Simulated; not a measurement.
# Calculated gradients around a point defect for C with Al replacing C

Defect: Al replacing C, cell charge -1, 54 atoms; a supercell of C (diamond type, Fd-3m) built from a structure deposited in the COD, with the ions relaxed around the defect (PBE).

Space group F-43m (No. 216); a = 10.7002 Å.

```csv
site,Wyckoff,site symmetry,x,y,z
Al,4a,-43m,0.0000,0.0000,0.0000
C2,48h,..m,0.1684,0.9981,0.1684
C5,16e,.3m,0.3335,0.8335,0.1665
C9,16e,.3m,0.6665,0.6665,0.3335
C15,24f,2.mm,0.5000,0.6666,0.5000
C28,16e,.3m,0.0947,0.9053,0.0947
C29,24g,2.mm,0.2500,0.9181,0.2500
C33,48h,..m,0.5831,0.7500,0.4169
C41,16e,.3m,0.4167,0.5833,0.4167
C54,4c,-43m,0.7500,0.2500,0.7500
```

One atom of each set is listed; the run and its k-mesh use a cell of 54 atoms with edges of 7.57, 7.57, 7.57 Å.

The numbers come from a DFT calculation (r2SCAN, plane waves and PAW, scalar-relativistic, 500 eV cutoff, Γ-centred 3×3×3 k-points, Fermi–Dirac smearing 0.01 eV, cell charge -1).

V_zz is the principal component of the electric field gradient with the largest magnitude, η = (V_xx − V_yy)/V_zz and C_Q = eQV_zz/h.

Moments used: Q(27Al) = 146.6 mb. A dash for C_Q marks nuclei without such a moment.

Task: List the sites by distance from the defect with their parameters.

Result: The run is not spin-polarised.

```
site  atoms alike  distance (Å)  V_zz (10²¹ V/m²)     η  C_Q (MHz)
  Al            1          0.00              0.00     –          0
 C28            4          1.76             -6.28  0.00          –
  C2           12          2.55             -0.86  0.55          –
 C33           12          2.96             -0.11  0.95          –
 C15            6          3.57            -0.069  0.76          –
 C29            6          3.88             -0.76  0.94          –
  C5            4          4.37             0.079  0.00          –
  C9            4          4.37              0.11  0.00          –
 C54            1          4.63              0.00     –          –
 C41            4          4.63            -0.098  0.00          –
```

In the pure host every site is cubic and has no gradient, so all of these come from the defect and its images.

The impurity has 4 C at 1.76 Å; also 12 C at 2.55 Å.

The defect repeats with the cell of 54 atoms, so it feels its images. C29, C5, C9, C54 and C41 lie about as near to a second image as to the first, so V_zz and η there (zeros too) aren't those beside a lone defect. The relaxation keeps the site symmetry -43m of the start, so the impurity can't leave its site; a start off the site could end lower. A uniform background compensates the cell's charge. The cell keeps the host's lattice, and with the defect in it the r2SCAN pressure is 11 GPa (in a charged cell this depends on the convention for the mean potential). Where η is near 1 the sign of V_zz means little. At these positions the forces reach 0.4 eV/Å with r2SCAN.

The run behind this (54 atoms in its input) took 60 s on one thread of Arm Neoverse V2, with a peak memory of 1.4 GiB. Command: `dft run input.yaml --threads 1 --pin off --max-ram 3072MiB --backend cpu --events-out ev --progress --plain --runs-dir out`. The machine was shared, so the time is rough. The program was a development build.
